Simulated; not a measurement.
## Structure relaxation of ScBr₃

The calculation used DFT PBE, scalar-relativistic, plane waves, PAW.

The start puts ScBr₃ on the ReO3 structure type (Pm-3m, No. 221), with Sc in place of Re, Br in place of O, at a guessed volume.

Input of the last, converged step (default PAW datasets):

```yaml
crystal:
  lattice:
    - [5.3027533224, 0.0, 0.0]
    - [0.0, 5.3027533224, 0.0]
    - [0.0, 0.0, 5.3027533224]
  atoms:
    - { symbol: Sc, position: [0.0, 0.0, 0.0] }
    - { symbol: Br, position: [0.5, 0.0, 0.0] }
    - { symbol: Br, position: [0.0, 0.5, 0.0] }
    - { symbol: Br, position: [0.0, 0.0, 0.5] }
basis:
  ecutwfc: 420
kpoints:
  mp_grid: { grid: [6, 6, 6] }
hamiltonian:
  xc: pbe
scf:
  occupations: { method: gaussian, width: 0.02 }
output:
  forces: true
  stress: true
  eigenvalues: true
relax:
  adjacent_minimum: "off"
  f_tol: 0.01
  max_steps: 80
  cell: { stress_tol: 0.05 }
```

Launched as:

```bash
dft run input.yaml --threads 1 --pin off --max-ram 2560MiB --backend cpu --events-out ev --progress --plain --runs-dir out
```

It took 4.1 s on 1 thread of Intel(R) Xeon(R) 6975P-C (Granite Rapids), with other jobs on the host, peak memory 0.43 GiB.

The program printed at the end:

```
SCF converged after 6 iterations
Free energy (F): -10491.669211 eV
Harris-Foulkes:  -10491.669211 eV  (|F-HF|=1.09e-11)
Internal energy: -10491.669211 eV  (E = F + TS)
E sigma→0 (E₀):  -10491.669211 eV
Fermi energy:    2.016309 eV
--- Per-component energies (eV) ---
  E_band       = -347.588203
  E_kinetic    = 660.553586
  E_local      = -2340.969275  (includes V_loc(G=0)·N_el)
  E_nonlocal   = 290.458283
  E_hartree    = 815.764214
  E_xc         = -898.352588
  E_vxc        = -440.361742  (∫ρ·V_xc dr)
  E_paw        = -7693.987878  (= ΣΔE_a)
  E_vpaw       = -148.797460  (= ΣTr[D̂ρ^β])
  E_aug_tail   = 0.000009  (compensation charges beyond the density's cutoff)
  E_ewald      = -1325.135563
  E_smearing   =  0.000000  (= −TS)
  E_closure    = 0.000000  (closes the sum)
  Σ components = -10491.669211   (vs F -10491.669211, Δ=0.00e0)
--- Forces (eV/Å), atoms counted from 1 ---
  atom   1  Sc     0.00000000     0.00000000     0.00000000
  atom   2  Br     0.00000000     0.00000000     0.00000000
  atom   3  Br     0.00000000     0.00000000     0.00000000
  atom   4  Br     0.00000000     0.00000000     0.00000000
  max |Σ_I F_I| component: 7.44e-30 eV/Å
--- Stress (GPa, compression-positive) ---
        0.001166       0.000000       0.000000
        0.000000       0.001166       0.000000
        0.000000       0.000000       0.001166
  P = ⅓ Tr σ = 0.0012 GPa (0.012 kbar)
--- Relaxed structure (1 steps of the walk, 1 accepted, 1 SCFs on fresh bases) ---
  F+E_penalty+E_count = -10491.66921125 eV   max|allowed force component| = 4.885e-30 eV/Å   (the final SCF, on the basis selected at the relaxed cell)
  cell:  # Å, volume = 149.1091 Å³
    - [5.302753, 0.0, 0.0]
    - [0.0, 5.302753, 0.0]
    - [0.0, 0.0, 5.302753]
  atoms:
    - { symbol: Sc, position: [0.0, 0.0, 0.0] }
    - { symbol: Br, position: [0.5, 0.0, 0.0] }
    - { symbol: Br, position: [0.0, 0.5, 0.0] }
    - { symbol: Br, position: [0.0, 0.0, 0.5] }
```

Total energies depend on the potentials used, so only differences within one code and one set of settings carry meaning.

The result has space group Pm-3m (No. 221). Sc is coordinated by 6 Br at 2.65 Å; Br is coordinated by 2 Sc at 2.65 Å.

Against the elements it lies at -1.579 eV/atom. Energies over the elements count from the elements' standard structures at the same level, with no empirical corrections.

A structure relaxed within its symmetry needn't be a true minimum.